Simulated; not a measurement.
# LaGaS3 in R-3c, a phase reached by a soft mode: following an unstable mode

Which phase does LaGaS3 in R-3c, a phase reached by a soft mode fall into along its unstable mode, and how much energy does it gain?

Main program and level: unnamed code; DFT PBEsol, scalar-relativistic, plane waves, PAW; PAW set soft_1.

The structure was built from a prototype and need not be the compound's stable phase.

## Step 1: The starting structure

Symmetry: R-3c, No. 167, trigonal system. The conventional cell has a = 6.850 Å, b = 6.850 Å, c = 15.170 Å, α = 90.00°, β = 90.00°, γ = 120.00°. Nearest to La lie 9 S at 2.82 to 3.27 Å. Nearest to Ga lie 6 S at 2.42 Å. Nearest to S lie 2 Ga at 2.42 Å and 3 La at 2.82 to 3.27 Å. Farther neighbours and most contacts between anions are not listed.

## Step 2: Zone-centre response

This phase was reached earlier by freezing in an unstable mode of a structure of higher symmetry and relaxing. Its zone-centre modes can show that it is still unstable.

The input, input.yaml:

```yaml
crystal:
  lattice:
    - [3.4251140908, 1.9774905423, 5.056606617]
    - [-3.4251140908, 1.9774905423, 5.056606617]
    - [0.0, -3.9549810846, 5.056606617]
  atoms:
    - { symbol: La, position: [0.25, 0.25, 0.25] }
    - { symbol: La, position: [0.75, 0.75, 0.75] }
    - { symbol: Ga, position: [0.5, 0.5, 0.5] }
    - { symbol: Ga, position: [0.0, 0.0, 0.0] }
    - { symbol: S, position: [0.8382002443, 0.25, 0.6617997557] }
    - { symbol: S, position: [0.1617997557, 0.75, 0.3382002443] }
    - { symbol: S, position: [0.3382002443, 0.1617997557, 0.75] }
    - { symbol: S, position: [0.6617997557, 0.8382002443, 0.25] }
    - { symbol: S, position: [0.75, 0.3382002443, 0.1617997557] }
    - { symbol: S, position: [0.25, 0.6617997557, 0.8382002443] }
kpoints:
  mp_grid: { grid: [6, 6, 6] }
hamiltonian:
  xc: pbesol
  pseudopotentials: { kind: paw, paw: { folder: soft_1 }, xc_functional: pbe }
scf:
  occupations: { method: fixed }
output:
  eigenvalues: true
phonons:
  method: dfpt
  dielectric: true
  rigid_motions: translations
```

Command:

```bash
dft run input.yaml --threads 8 --pin off --max-ram 16384MiB --backend cpu --events-out ev --progress --plain --runs-dir out
```

Numbers of over 12 decimals in the logs are rounded to 6 here.

The log of the run:

```text
Engine: dft, aarch64-unknown-linux-gnu
Pseudopotentials: kind: paw
Pseudopotential: La, paw, valence charge 11, recommended cutoff 420 eV (normal), soft_1/La.paw
Pseudopotential: Ga, paw, valence charge 13, recommended cutoff 420 eV (normal), soft_1/Ga.paw
Pseudopotential: S, paw, valence charge 6, recommended cutoff 420 eV (normal), soft_1/S.paw
Functional definition: PBEsol
  exchange = pbesol_x
  correlation = pbesol_c
Crystal: 10 atoms, lattice volume = 205.494 Å³
Basis set: ecut = 420 eV, 4043 PW (Γ), exchange–correlation on 96×96×96 points (8 copies of the dense FFT grid, shifted against one another)
Bands: 52, of which v1, the nominal top of the filled ones, is band 42 counted from 1 (41 counted from 0)
Symmetry: 12 space group operations
k-points: 112 of 216 (irreducible under 1 space group operation, time reversal used)
Non-local potential: La, projectors of the file, l = 0: 3, l = 1: 2, l = 2: 2, l = 3: 3
Non-local potential: Ga, projectors of the file, l = 0: 2, l = 1: 2, l = 2: 3, l = 3: 1
Non-local potential: S, projectors of the file, l = 0: 2, l = 1: 2, l = 2: 1
PAW form: soft (Blöchl's): semilocal exchange-correlation on the pseudo side does not see the compensation charge
PAW frozen core: La, regenerated for the run's functional, and the local potential with it (the file was generated under x = pbe(κ = 0.804, μ = 0.219515), c = pbe(β = 0.066725))
PAW frozen core: Ga, regenerated for the run's functional, and the local potential with it (the file was generated under x = pbe(κ = 0.804, μ = 0.219515), c = pbe(β = 0.066725))
PAW frozen core: S, regenerated for the run's functional, and the local potential with it (the file was generated under x = pbe(κ = 0.804, μ = 0.219515), c = pbe(β = 0.066725))
PAW one-centre angular grid: La, 590 points (default); XC on 64 Gauss nodes
PAW one-centre angular grid: Ga, 590 points (default); XC on 64 Gauss nodes
PAW one-centre angular grid: S, 110 points (default); XC on 64 Gauss nodes
Initial density: superposition of atomic densities (chi_scale 0.1, normalization cell, long waves kept (reshape's long-wave potential 0.00 eV rms))
Initial wavefunctions: pseudopotential atomic-orbital guess
Functional: x = pbesol(κ = 0.804, μ = 0.123457), c = pbesol(β = 0.046)
SCF iter   1: F=—  HF=-25133.797563 eV  |F-HF|=—  |Δ(HF+E_count)|=         —  Δρ=4.76e-2  dr2=9.16e0  ethr=3.10e-3  ⟨swp⟩=5.5  Hψ=22162  notcnv=0  defer=146
preconditioner: auto → Resta (q_TF=auto, 2.350 Å⁻¹)  ε∞=6.7  [insulator: Δε(μ)=0.321 eV  Ē_g=9.713 eV  n_scr=56 (ndim 8)  ℏωp=23.2 eV  f_vac=0.000  ε∞_Penn≈6.7]
SCF iter   2: F=—  HF=-25132.164492 eV  |F-HF|=—  |Δ(HF+E_count)|=    1.63e0  Δρ=2.39e-2  dr2=1.01e0  ethr=3.10e-3  ⟨swp⟩=6.7  Hψ=14174  notcnv=0  defer=790
SCF iter   3: F=—  HF=-25131.949451 eV  |F-HF|=—  |Δ(HF+E_count)|=   2.15e-1  Δρ=1.01e-2  dr2=1.89e-1  ethr=1.20e-3  ⟨swp⟩=3.3  Hψ=9438  notcnv=0  defer=890
SCF iter   4: F=—  HF=-25131.917575 eV  |F-HF|=—  |Δ(HF+E_count)|=   3.19e-2  Δρ=1.84e-3  dr2=9.77e-3  ethr=2.24e-4  ⟨swp⟩=4.0  Hψ=8473  notcnv=0  defer=896
SCF iter   5: F=—  HF=-25131.918862 eV  |F-HF|=—  |Δ(HF+E_count)|=   1.29e-3  Δρ=9.89e-4  dr2=1.52e-3  ethr=1.16e-5  ⟨swp⟩=4.7  Hψ=9819  notcnv=0  defer=896
SCF iter   6: F=—  HF=-25131.918158 eV  |F-HF|=—  |Δ(HF+E_count)|=   7.04e-4  Δρ=2.99e-4  dr2=2.42e-4  ethr=1.81e-6  ⟨swp⟩=3.8  Hψ=9925  notcnv=0  defer=896
SCF iter   7: F=—  HF=-25131.918196 eV  |F-HF|=—  |Δ(HF+E_count)|=   3.81e-5  Δρ=8.62e-5  dr2=2.02e-5  ethr=2.88e-7  ⟨swp⟩=2.0  Hψ=10166  notcnv=0  defer=896
SCF iter   8: F=—  HF=-25131.918198 eV  |F-HF|=—  |Δ(HF+E_count)|=   1.45e-6  Δρ=1.92e-5  dr2=1.05e-6  ethr=2.41e-8  ⟨swp⟩=3.0  Hψ=10226  notcnv=0  defer=896
SCF iter   9: F=—  HF=-25131.918121 eV  |F-HF|=—  |Δ(HF+E_count)|=   7.71e-5  Δρ=3.20e-6  dr2=2.24e-8  ethr=1.26e-9  ⟨swp⟩=2.0  Hψ=10355  notcnv=0  defer=856
SCF iter  10: F=—  HF=-25131.918121 eV  |F-HF|=—  |Δ(HF+E_count)|=   4.71e-9  Δρ=8.29e-7  dr2=2.35e-9  ethr=2.67e-11  ⟨swp⟩=2.2  Hψ=10208  notcnv=0  defer=856
SCF iter  11: F=-25131.918121 eV  HF=-25131.918121 eV  |F-HF|=1.82e-11  |Δ(HF+E_count)|=  1.24e-10  Δρ=1.66e-7  dr2=5.27e-11  ethr=1.00e-12  ⟨swp⟩=22.0  Hψ=57001  notcnv=0
SCF 1 converged in 11 iterations: F = -25131.918121 eV  dr2 = 5.27e-11
  greatest PAW one-centre occupation: 0.996 electrons in one spin orbital (limit 2), on the Ga atom at site 3 (counted from 0), in its partial waves of l = 2
NSCF: frozen V_eff on 6 k-points
DFPT response loops at Γ: preconditioner auto → Resta (q_TF=auto, 2.350 Å⁻¹)  ε∞=11.5 (no band partly filled); β = 1.00, the filter's whole step (`scf.mixing.beta` (0.50) is not read by the response loops at its default; to damp them type it under 1.00, their step now; it binds the ground state too); Broyden in place of MSR1
── the response to a field inside a basis, on 10×10×10 k-points: an SCF that follows is theirs, and a resumed run solves both again ──
Bands: 43, of which v1, the nominal top of the filled ones, is band 42 counted from 1 (41 counted from 0)
k-points: 110 of 1000
Initial density: handed on by an earlier stage of this run
Initial wavefunctions: pseudopotential atomic-orbital guess (no wavefunctions were taken with the density)
Eigensolver: Dense (110 Hₖ)
SCF iter   1: F=—  HF=-25131.613620 eV  |F-HF|=—  |Δ(HF+E_count)|=         —  Δρ=4.41e-4  dr2=1.76e-4  ethr=1.00e-1
preconditioner: auto → Resta (q_TF=auto, 2.350 Å⁻¹)  ε∞=5.8  [insulator: Δε(μ)=0.509 eV  Ē_g=10.532 eV  n_scr=56 (ndim 8)  ℏωp=23.2 eV  f_vac=0.000  ε∞_Penn≈5.8]
SCF iter   2: F=—  HF=-25131.613631 eV  |F-HF|=—  |Δ(HF+E_count)|=   1.10e-5  Δρ=2.30e-4  dr2=5.17e-5  ethr=2.09e-7
SCF iter   3: F=—  HF=-25131.613647 eV  |F-HF|=—  |Δ(HF+E_count)|=   1.58e-5  Δρ=8.31e-5  dr2=9.45e-6  ethr=6.15e-8
SCF iter   4: F=—  HF=-25131.613646 eV  |F-HF|=—  |Δ(HF+E_count)|=   6.66e-7  Δρ=1.43e-5  dr2=4.00e-7  ethr=1.13e-8
SCF iter   5: F=-25131.613647 eV  HF=-25131.613647 eV  |F-HF|=7.77e-9  |Δ(HF+E_count)|=   2.20e-7  Δρ=4.45e-6  dr2=5.85e-8  ethr=4.76e-10
SCF 1 converged in 5 iterations: F = -25131.613647 eV  dr2 = 5.85e-8
DFPT response loops at Γ: preconditioner auto → Resta (q_TF=auto, 2.350 Å⁻¹)  ε∞=10.8 (no band partly filled); β = 1.00, the filter's whole step (`scf.mixing.beta` (0.50) is not read by the response loops at its default; to damp them type it under 1.00, their step now; it binds the ground state too); Broyden in place of MSR1
WARN: field response: inside a basis, on 10×10×10 points, no mesh in reach settles it: take ε∞, Z* and everything formed from them with what they may err, as stated (eps_inf_uncertainty, zstar_uncertainty_e), and compare with field_mesh: kpoints on a denser kpoints.mp_grid
WARN: field response: ε∞ stands inside a basis, on 10×10×10 points; the force constants stand on the 6×6×6 k-mesh, whose period is 13.58 times the interband length at k = (0.0000, 0.0000, 0.0000), direct gap 0.455 eV, under 14: take them and everything formed from them as unconverged, and compare with a denser kpoints.mp_grid
SCF converged after 11 iterations
Free energy (F): -25131.918121 eV
Harris-Foulkes:  -25131.918121 eV  (|F-HF|=1.82e-11)
Internal energy: -25131.918121 eV  (E = F + TS)
E sigma→0 (E₀):  -25131.918121 eV
Fermi energy:    9.230104 eV
--- Per-component energies (eV) ---
  E_band       = -98.057513
  E_kinetic    = 1232.365059
  E_local      = -4458.496042  (includes V_loc(G=0)·N_el)
  E_nonlocal   = 207.881475
  E_hartree    = 2428.731991
  E_xc         = -939.663773
  E_vxc        = -900.258822  (∫ρ·V_xc dr)
  E_paw        = -18124.948545  (= ΣΔE_a)
  E_vpaw       = -1037.012648  (= ΣTr[D̂ρ^β])
  E_aug_tail   = -0.000398  (compensation charges beyond the density's cutoff)
  E_ewald      = -5480.223615
  E_core_change = 2.435727  (= ΣΔE_core)
  E_smearing   = -0.000000  (= −TS)
  E_closure    = -0.000000  (closes the sum)
  Σ components = -25131.918121   (vs F -25131.918121, Δ=0.00e0)
--- Band table (eV; the first three rows and the last of 112) ---
  k-point 0: bands = [... 38 lower, 8.2177, 8.7067, 8.7067, 9.2301, 9.6846, 11.2188, 11.4476, 11.4476, ... 6 higher]
  k-point 1: bands = [... 38 lower, 8.2072, 8.5944, 8.6527, 9.0976, 9.7533, 11.2869, 11.4508, 11.4545, ... 6 higher]
  k-point 2: bands = [... 38 lower, 8.1373, 8.1599, 8.6887, 8.9386, 10.0575, 11.1733, 11.4473, 11.4693, ... 6 higher]
  k-point 111: bands = [... 38 lower, 7.5882, 7.5882, 7.5882, 7.5882, 10.7427, 10.7427, 11.5900, 11.5900, ... 6 higher]
--- Phonons (Γ-DFPT): 6 representative perturbations + reference, on 112 of 216 k-points (Σ response iterations 26) ---
  k mesh reduced under 1 symmetry operation, with k and −k counted as one. Each operation leaves every solved perturbation unchanged. A smaller set is not considered because the run solves the response to a homogeneous field
  ASR residual: 2.149e-4 → 0.000e0 eV/Å²; symmetrization residual: 2.354e-5 eV/Å²
  ASR residual per site (eV/Å²): 7.22e-5 7.22e-5 2.15e-4 2.15e-4 1.01e-4 1.01e-4 1.07e-4 1.07e-4 1.01e-4 1.01e-4
  Γ frequencies (cm⁻¹): -43.12 -43.12 -24.81 0.00 0.00 0.00 28.41 28.41 38.96 74.28 74.28 85.76 118.41 118.41 139.12 183.98 186.67 186.67 198.68 198.68 222.87 232.48 232.48 243.76 283.09 284.01 284.01 341.23 341.23 353.89
  ε∞ (high-frequency dielectric tensor):
       10.806744    -0.000000     0.000000
       -0.000000    10.806744    -0.000000
        0.000000    -0.000000    11.634839
  softest optical mode at Γ: -43.12 cm⁻¹; the repairs (sum rule, projections) moved no ω² at Γ by more than (2.63 cm⁻¹)²
  Born effective charges Z* (e; rows j = field, columns β = displacement):
    site 0:
         4.68826   -0.00000   -0.00000
         0.00000    4.68826   -0.00000
         0.00000   -0.00000    3.96525
    site 1:
         4.68826   -0.00000   -0.00000
         0.00000    4.68826   -0.00000
         0.00000   -0.00000    3.96525
    site 2:
         4.34079    0.43759   -0.00000
        -0.43759    4.34079   -0.00000
         0.00000   -0.00000    3.79258
    site 3:
         4.34079   -0.43759    0.00000
         0.43759    4.34079   -0.00000
        -0.00000   -0.00000    3.79258
    site 4:
        -3.02911    0.03364   -0.17418
         0.03364   -2.99026    0.10056
        -0.68637    0.39628   -2.58594
    site 5:
        -3.02911    0.03364   -0.17418
         0.03364   -2.99026    0.10056
        -0.68637    0.39628   -2.58594
    site 6:
        -2.97084    0.00000    0.00000
         0.00000   -3.04853   -0.20112
         0.00000   -0.79255   -2.58594
    site 7:
        -2.97084    0.00000   -0.00000
         0.00000   -3.04853   -0.20112
         0.00000   -0.79255   -2.58594
    site 8:
        -3.02911   -0.03364    0.17418
        -0.03364   -2.99026    0.10056
         0.68637    0.39628   -2.58594
    site 9:
        -3.02911   -0.03364    0.17418
        -0.03364   -2.99026    0.10056
         0.68637    0.39628   -2.58594
  Z* charge neutrality: 1.575e-2 e pre-enforcement
  solved inside a basis spanned on kpoints, on 10×10×10 k-points, which do not settle them: ε∞ is read to err by 1.4e-1, Z* by 6.1e-2 e (field_mesh: kpoints solves on kpoints); Z* is corrected for what the basis lacks
  optical modes at Γ without the LO–TO term, one row a degenerate level:
      ω (cm⁻¹)  modes    IR ((D/Å)²/amu)
        -43.12      2            25.2630
        -24.81      1            24.8660
         28.41      2             0.0000
         38.96      1             0.0000
         74.28      2             2.6716
         85.76      1             1.5391
        118.41      2             0.0000
[...]
optical modes at Γ + LO–TO along q̂ = [1.0000, 0.0000, 0.0000]:
      ω (cm⁻¹)  modes    IR ((D/Å)²/amu)
[...]
optical modes at Γ + LO–TO along q̂ = [0.0000, 1.0000, 0.0000]:
      ω (cm⁻¹)  modes    IR ((D/Å)²/amu)
[...]
optical modes at Γ + LO–TO along q̂ = [0.0000, 0.0000, 1.0000]:
      ω (cm⁻¹)  modes    IR ((D/Å)²/amu)
[...]
129.70      1            11.4300
        139.12      1             0.0000
        183.98      1             0.0000
        186.67      2            12.7808
        198.68      2             0.0000
        222.87      1             0.0000
        232.48      2            73.5926
        283.09      1             0.0000
        284.01      2             0.0000
        289.99      1            34.4766
        341.23      2             3.8956
        353.89      1             0.0000
```

The job ended after 5.7 min (8 threads of Arm Neoverse V1, shared host; peak memory 5.6 GiB).

This step gave:

* gap on the k-mesh: 0.4545 eV
* volume per atom: 20.55 Å³
* sum-rule residual before enforcement: 2.15e-4 eV/Å²
* miss of the charge sum rule: 0.01575 e
* estimated error of the dielectric tensor: 0.1356
* estimated error of the Born charges: 0.06062 e
* point group: -3m
* highest optical mode at the zone centre (no LO-TO term): 353.9 cm⁻¹
* lowest optical zone-centre mode: -43.12 cm⁻¹
* mean high-frequency dielectric constant: 11.08
* largest Born charge (third of the trace): 4.447 e
* top of the zone-centre spectrum with the field: 353.9 cm⁻¹

Patterns of degenerate modes are one choice out of their space. Modes at Γ, with each element's share of the kinetic energy (negative means imaginary):

```csv
mode,frequency (cm⁻¹),symmetry,La %,Ga %,S %
1,-43.1,Eu,5,4,92
2,-43.1,Eu,5,4,92
3,-24.8,A2u,31,1,68
4,0.0,acoustic,46,23,32
5,0.0,acoustic,46,23,32
6,0.0,acoustic,46,23,32
7,28.4,Eg,33,0,67
8,28.4,Eg,33,0,67
9,39.0,A2g,98,0,2
10,74.3,Eu,27,66,7
11,74.3,Eu,27,66,7
12,85.8,A2u,24,63,14
13,118.4,Eg,62,0,38
14,118.4,Eg,62,0,38
15,139.1,A2g,2,0,98
16,184.0,A1u,0,97,3
17,186.7,Eu,14,69,17
18,186.7,Eu,14,69,17
19,198.7,Eg,0,0,100
20,198.7,Eg,0,0,100
21,222.9,A1g,0,0,100
22,232.5,Eu,8,32,60
23,232.5,Eu,8,32,60
24,243.8,A2u,0,13,87
25,283.1,A1u,0,3,97
26,284.0,Eg,5,0,95
27,284.0,Eg,5,0,95
28,341.2,Eu,1,7,93
29,341.2,Eu,1,7,93
30,353.9,A2g,0,0,100
```

Displacements in mode 1 (-43.1 cm⁻¹), the largest set to 1:
```
La1 -0.04  0.17  0.00
La2 -0.04  0.17  0.00
Ga3 -0.15  0.17  0.00
Ga4  0.06  0.22  0.00
S5   0.54 -0.25 -0.69
S6   0.54 -0.25 -0.69
S7  -0.02 -0.86  1.00
S8  -0.02 -0.86  1.00
S9  -0.27 -0.07 -0.31
S10 -0.27 -0.07 -0.31
```

Displacements in mode 25 (283.1 cm⁻¹), the largest set to 1:
```
La1  0.00  0.00  0.00
La2  0.00  0.00  0.00
Ga3  0.00  0.00  0.19
Ga4  0.00  0.00 -0.19
S5  -0.50 -0.87  0.00
S6  -0.50 -0.87  0.00
S7   1.00  0.00  0.00
S8   1.00  0.00  0.00
S9  -0.50  0.87  0.00
S10 -0.50  0.87  0.00
```

Before it was imposed, the acoustic sum rule was missed by 2.1e-4 eV/Å² and the charge sum rule by 0.016 e. Small misses are needed for a sound result but don't prove that mesh and cutoff are converged. The lowest optical mode is imaginary, 43.1i cm⁻¹, so the energy falls along it.

The log warns of the k mesh: “the force constants stand on the 6×6×6 k-mesh, whose period is 13.58 times the interband length at k = (0.0000, 0.0000, 0.0000), direct gap 0.455 eV, under 14: take them and everything formed from them as unconverged”.

## Step 3: The mode frozen in, largest atomic shift 0 Å

The mode followed lies at Γ with frequency 43.1i cm⁻¹ and is 2-fold degenerate, the softest among the wavevectors solved. At small amplitude the distorted cell has space group no. 5 by a symmetry search on the positions. The undistorted cell that holds it gives the zero of energy on the same k mesh.

input.yaml, as its differences from that of step 2:

```diff
@@ -22,8 +22,6 @@
 scf:
-  occupations: { method: fixed }
+  occupations: { method: gaussian, width: 0.02 }
 output:
+  forces: true
+  stress: true
   eigenvalues: true
-phonons:
-  method: dfpt
-  dielectric: true
-  rigid_motions: translations
```

The log of the run:

```text
[...]
Crystal: 10 atoms, lattice volume = 205.494 Å³
Basis set: ecut = 420 eV, 4043 PW (Γ), exchange–correlation on 90×90×90 points (8 copies of the dense FFT grid, shifted against one another)
Bands: 52, of which v1, the nominal top of the filled ones, is band 42 counted from 1 (41 counted from 0)
Symmetry: 12 space group operations
[...]
k-points: 32 of 216
[...]
k-point 0: bands = [... 38 lower, 8.2177, 8.7067, 8.7067, 9.2301, 9.6846, 11.2188, 11.4477, 11.4477, ... 5 higher]
  k-point 1: bands = [... 38 lower, 8.2071, 8.5944, 8.6527, 9.0976, 9.7533, 11.2869, 11.4508, 11.4545, ... 5 higher]
  k-point 2: bands = [... 38 lower, 8.1373, 8.1599, 8.6887, 8.9386, 10.0576, 11.1734, 11.4473, 11.4693, ... 5 higher]
  k-point 31: bands = [... 38 lower, 7.5882, 7.5882, 7.5882, 7.5882, 10.7427, 10.7427, 11.5900, 11.5900, ... 5 higher]
[key lines of the parts left out:]
SCF converged after 10 iterations
Free energy (F): -25131.918121 eV
Fermi energy:    9.457367 eV
P = ⅓ Tr σ = 0.0040 GPa (0.040 kbar)
```

It took 5.3 s on 8 threads; peak memory 0.98 GiB.

This step gave:

```
pressure                         : 0.004025 GPa
energy from the undistorted cell : 0 meV/atom
```

At this level the gap is 0.45 eV on the k-mesh of the self-consistent run, which can miss the band edges.

## Step 4: The mode frozen in, largest atomic shift 0.14 Å

The atoms are moved along the unstable eigenvector, the largest shift by 0.14 Å, with the cell fixed.

input.yaml, the sections that differ from step 3:

```yaml
crystal:
  lattice:
    - [3.4251140908, 1.9774905423, 5.056606617]
    - [-3.4251140908, 1.9774905423, 5.056606617]
    - [0.0, -3.9549810846, 5.056606617]
  atoms:
    - { symbol: La, position: [0.2469187392, 0.25, 0.2530812608] }
    - { symbol: La, position: [0.7469187392, 0.75, 0.7530812608] }
    - { symbol: Ga, position: [0.4975348796, 0.4978547922, 0.5046103282] }
    - { symbol: Ga, position: [-0.0046103282, 0.0021452078, 0.0024651204] }
    - { symbol: S, position: [0.8369002252, 0.25, 0.6630997748] }
    - { symbol: S, position: [0.1604997366, 0.75, 0.3395002634] }
    - { symbol: S, position: [0.3382043038, 0.1631038343, 0.7276602244] }
    - { symbol: S, position: [0.6618038152, 0.8395043229, 0.2276602244] }
    - { symbol: S, position: [0.7723397756, 0.3368961657, 0.1617956962] }
    - { symbol: S, position: [0.2723397756, 0.6604956771, 0.8381961848] }
# kpoints, hamiltonian, scf, output: as in step 3
```

The log of the run:

```text
[...]
Crystal: 10 atoms, lattice volume = 205.494 Å³
Basis set: ecut = 420 eV, 4043 PW (Γ), exchange–correlation on 90×90×90 points (8 copies of the dense FFT grid, shifted against one another)
Bands: 52, of which v1, the nominal top of the filled ones, is band 42 counted from 1 (41 counted from 0)
Symmetry: 2 space group operations
[...]
k-points: 68 of 216 (time reversal used)
[...]
k-point 0: bands = [... 38 lower, 8.2291, 8.6699, 8.6880, 9.1828, 9.7643, 11.2433, 11.4642, 11.4800, ... 4 higher]
  k-point 1: bands = [... 38 lower, 8.2154, 8.5375, 8.6382, 9.0461, 9.8169, 11.3089, 11.4547, 11.4817, ... 4 higher]
  k-point 2: bands = [... 38 lower, 8.1085, 8.1841, 8.6351, 8.9074, 10.0855, 11.1856, 11.4601, 11.4889, ... 4 higher]
  k-point 67: bands = [... 38 lower, 7.5800, 7.5980, 7.6179, 7.6430, 10.7514, 10.7533, 11.5897, 11.5953, ... 4 higher]
[key lines of the parts left out:]
SCF converged after 10 iterations
Free energy (F): -25131.922488 eV
Fermi energy:    9.473557 eV
P = ⅓ Tr σ = 0.2456 GPa (2.456 kbar)
```

The job ended after 15 s (8 threads; peak memory 1 GiB).

This step gave:

* pressure: 0.2456 GPa
* gap on the k-mesh: 0.5815 eV
* energy from the undistorted cell: -0.437 meV/atom

The energy, extrapolated to zero smearing, is -0.44 meV/atom against the undistorted cell.

The run ends at a pressure of 0.25 GPa, with forces up to 0.022 eV/Å.

[end of part 1 of 3]

[Logs are printed without paths, hosts, clocks, repeated set-up lines and the standing remarks that a program may print on its own settings, such as how far it seeks lower states.]

[Hosts, paths, dates, database ids (printed as entryN), source tags and the programs' standing remarks are cut or masked in the printed files.]
